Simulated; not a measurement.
# Calculated with an electronic-structure code: RbCoF3, settings compared

Input:

```yaml
crystal:
  lattice:
    - [-3.99745868, 0.0, 0.0]
    - [0.0, -2.91548182, 2.93633235]
    - [0.0, 2.91548182, 2.93633235]
  atoms:
    - { symbol: Rb, position: [0.0, 0.0, 0.0] }
    - { symbol: Co, position: [0.5, 0.5206, 0.5206] }
    - { symbol: F, position: [0.0, 0.4644, 0.4644] }
    - { symbol: F, position: [0.5, 0.9632, 0.4906] }
    - { symbol: F, position: [0.5, 0.4906, 0.9632] }
  symmetry: { tolerance: 0.0003 }
kpoints:
  mp_grid: { grid: [5, 4, 4], shift: [0, 0, 0] }
magnetization:
  spin_polarized: false
scf:
  occupations: { method: fermi_dirac }
hamiltonian:
  pseudopotentials: { kind: paw }
  xc: r2scan
basis:
  ecutwfc: 500
output:
  forces: true
  stress: true
  eigenvalues: true
```

The command:

```bash
dft run input.yaml --threads 1 --pin off --max-ram 2560MiB --backend cpu --events-out ev --progress --plain --runs-dir out
```

Origin of the cell: a known structure type with other elements, at an estimated volume, so it need not be a known compound.

The smearing width isn't typed, so it takes its default of 0.1 eV.

Output of this run (shortened):

```
Pseudopotentials: kind: paw
Pseudopotential: Rb, paw, valence charge 9, recommended cutoff 500 eV (meta_gga), Rb.paw
Pseudopotential: Co, paw, valence charge 17, recommended cutoff 500 eV (meta_gga), Co.paw
Pseudopotential: F, paw, valence charge 7, recommended cutoff 500 eV (meta_gga), F.paw
Functional definition: r2SCAN
  exchange = r2scan_x(k0 = k0, k1 = k1, a1 = a1)
  correlation = r2scan_c
Crystal: 5 atoms, lattice volume = 68.443 Å³
Basis set: ecut = 500 eV, 1743 PW (Γ), exchange–correlation on 120×128×128 points (64 copies of the dense FFT grid, shifted against one another)
Bands: 29, of which v1, the nominal top of the filled ones, is band 24 counted from 1 (23 counted from 0)
Symmetry: 4 space group operations
[… 11 lines left out …]
Initial density: superposition of atomic densities (neutral atoms: chi_scale 0, normalization atom), corrected by the library's trained network
Functional: x = r2scan, c = r2scan; τ floored in thin density (d = 2e-4 eV/Å³)
SCF iter   1: F=—  HF=-10840.955558 eV  Δρ=1.22e-2  dr2=6.14e-2  dr2_τ=2.29e-1
SCF iter   2: F=—  HF=-10841.089471 eV  Δρ=9.33e-3  dr2=3.07e-2  dr2_τ=3.93e-3
SCF iter   3: F=—  HF=-10841.081175 eV  Δρ=3.55e-3  dr2=5.24e-3  dr2_τ=3.26e-4
SCF iter   4: F=—  HF=-10841.079815 eV  Δρ=1.11e-3  dr2=5.97e-4  dr2_τ=2.94e-5
SCF iter   5: F=—  HF=-10841.079686 eV  Δρ=3.09e-4  dr2=4.95e-5  dr2_τ=4.52e-6
SCF iter   6: F=—  HF=-10841.079655 eV  Δρ=7.53e-5  dr2=2.68e-6  dr2_τ=2.73e-7
SCF iter   7: F=-10841.079654 eV  HF=-10841.079654 eV  Δρ=1.19e-5  dr2=5.36e-8  dr2_τ=7.31e-9
SCF 1 converged in 7 iterations: F = -10841.079654 eV  dr2 = 5.36e-8
SCF converged after 7 iterations
Free energy (F): -10841.079654 eV
Harris-Foulkes:  -10841.079654 eV  (|F-HF|=2.23e-8)
Internal energy: -10841.001677 eV  (E = F + TS)
E sigma→0 (E₀):  -10841.040666 eV
Entropy (-TS):   -0.077977 eV (-15.595 meV/atom)
Fermi energy:    8.082490 eV
--- Per-component energies (eV) ---
  E_band       = -576.249211
  E_kinetic    = 1264.750051
  E_local      = -6504.329901  (includes V_loc(G=0)·N_el)
  E_nonlocal   = 862.140885
  E_hartree    = 2618.955756
  E_xc         = -517.461596
  E_vxc        = -724.312299  (∫ρ·V_xc dr)
  E_paw        = -4772.552160  (= ΣΔE_a)
  E_vpaw       = -759.735973  (= ΣTr[D̂ρ^β])
  E_aug_tail   = 0.003002  (compensation charges beyond the density's cutoff)
  E_vtau       = 47.321846  (kinetic-family band-sum trace: ∫τ·v_τ [+ j·A + Jᵃ·Aᵃ] dr)
  E_ewald      = -3791.971406
  E_core_change = -0.536308  (= ΣΔE_core)
  E_smearing   = -0.077977  (= −TS)
  Σ components = -10841.079654   (vs F -10841.079654, Δ=0.00e0)
--- Forces (eV/Å), atoms counted from 1 ---
  atom   1  Rb     0.000000    -0.000000    -0.172664
  atom   2  Co     0.000000    -0.000000    -3.006861
  atom   3  F      0.000000     0.000000     0.861925
  atom   4  F      0.000000    -0.991083     1.158690
  atom   5  F      0.000000     0.991083     1.158690
  max |Σ_I F_I| component: 2.19e-4 eV/Å
--- Stress (GPa, compression-positive) ---
       -2.467391      -0.000000      -0.000000
       -0.000000       2.625004       0.000000
       -0.000000       0.000000       0.637439
  P = ⅓ Tr σ = 0.2650 GPa (2.650 kbar)
```

The same input was run again with these changes:

1. `hamiltonian.hubbard` default → { sites: [{ species: Co, l: d, u_eff: 4.0 }], double_counting: fll }; `scf.lower_state_search` default → standard
2. `scf.occupations.method` fermi_dirac → cold; `scf.occupations.width` default → 0.05; `kpoints.mp_grid.grid` [5, 4, 4] → [3, 3, 3]
3. `scf.algorithm` default → direct_min
4. `accuracy` default → low

```
 run        end  SCF iterations  P (GPa)  max force component (eV/Å)  moment (μB)  ΔE(σ→0) (meV/atom)
base  converged               7     0.27                       3.007            –                   0
   1  converged              14     1.79                       2.768            –                   –
   2  converged               9     0.07                       3.168            –               -3.11
   3  converged               7     0.27                       3.007            –                0.00
   4  converged               7     0.27                       3.006            –                0.00
```

Energies are compared only where functional, datasets, charge and starting cell are the same.

Not properties of the system: run 2 (too coarse or loose: `kpoints.mp_grid.grid` = [3, 3, 3]).

Caveats of the base run: no spin polarisation, so a magnetic state may lie lower; the k mesh is coarse if the cell is a metal.

Time of the base run: 18 s on 1 thread of Arm Neoverse N1 (shared host), peak memory 0.44 GiB, from the program's own first density.
